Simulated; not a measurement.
Crystal: TePd.

```xyz
2
Lattice="0.0000 3.3106 3.3106 3.3106 0.0000 3.3106 3.3106 3.3106 0.0000" Properties=species:S:1:pos:R:3 pbc="T T T"
Pd    0.0000    0.0000    0.0000
Te    1.6553    1.6553    1.6553
```

Measurements of this composition are mostly on another form, of space group No. 194.

Base run:

- Program: an electronic-structure code
- Functional: LDA
- Potentials or basis: built-in PAW
- Cutoff: 420 eV
- Density cutoff: 1680 eV
- k mesh: 7 × 7 × 7
- Occupations: fermi-dirac, width 0.05 eV
- Spin: no spin polarisation

Its results: band gap on the k mesh none (metal or under the smearing width); pressure -12.6 GPa.

Q: The run is repeated on the same cell with these changes: functional from LDA to PBE. What comes out?

A: Band gap on the k mesh none (metal or under the smearing width); pressure -9.0 GPa.

PBE binds less tightly than LDA, so the same cell stands under more pressure.

Caveats: the PAW data sets come from PBE, with cores solved anew for the run's functional, which leaves a small shift of forces and pressure (some runs).

Not every run made on this cell is shown here.

Wall times with 2 atoms in the input: PBE single point, 1.7 s on one thread of Intel Xeon at 2.3 GHz; LDA band structure, 11 s on 2 threads of Arm Neoverse V1. Each time covers all that its run computed. The hosts were shared with other jobs. The program was a development build.
